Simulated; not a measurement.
Space group R-3m:H (No. 166). a = 3.058 Å, b = 3.058 Å, c = 22.389 Å, α = 90.00°, β = 90.00°, γ = 120.00°
```csv
atom,site,symmetry,x,y,z
Mg,6c,3m,0.3333,0.6667,0.8898
Mg,3a,-3m,0.0000,0.0000,0.0000
O,6c,3m,0.6667,0.3333,0.9457
```

Equation of state of this Mg₃O₂ structure (not necessarily the ground state), with shape and atoms relaxed at each volume where symmetry leaves them free. It has no gap at any of these volumes. Theory: DFT PBE, scalar-relativistic, plane waves, PAW.

Plane waves to 420 eV, a k mesh through Γ of 12×12×12 on the computed 5-atom cell and Gaussian smearing (0.10 eV); no spin polarisation.

```json
{"V (Å³/atom)": "10.636", "E − E(largest V) (meV/atom)": "35.42", "P (GPa)": "16.38"}
{"V (Å³/atom)": "10.998", "E − E(largest V) (meV/atom)": "4.30", "P (GPa)": "11.25"}
{"V (Å³/atom)": "11.361", "E − E(largest V) (meV/atom)": "-16.05", "P (GPa)": "6.88"}
{"V (Å³/atom)": "11.724", "E − E(largest V) (meV/atom)": "-27.30", "P (GPa)": "3.14"}
{"V (Å³/atom)": "12.086", "E − E(largest V) (meV/atom)": "-30.69", "P (GPa)": "0.00"}
{"V (Å³/atom)": "12.449", "E − E(largest V) (meV/atom)": "-27.54", "P (GPa)": "-2.63"}
{"V (Å³/atom)": "12.811", "E − E(largest V) (meV/atom)": "-18.90", "P (GPa)": "-4.91"}
{"V (Å³/atom)": "13.295", "E − E(largest V) (meV/atom)": "0.00", "P (GPa)": "-7.47"}
```

Fit a third-order Birch–Murnaghan equation, E = E0 + (9V0B0/16)·[(x − 1)³B0' + (x − 1)²(6 − 4x)] with x = (V0/V)^(2/3), to E(V).

V0 = 12.09 Å³/atom, B0 = 97 GPa, B0' = 4.5.

The cell was found from a proposed guess, not taken from experiment.

Time and hardware: of two of the runs behind this (PBE cell relaxation; inputs of 5 atoms), the shorter needed 26 s of wall time and the longer 2.4 min, on one thread of AMD EPYC (Zen 3). Launch command: `dft run input.yaml --threads 1 --pin off --max-ram 2560MiB --backend cpu --events-out ev --progress --plain --runs-dir out`. The hosts were shared, so the times are rough. The program was a development build.
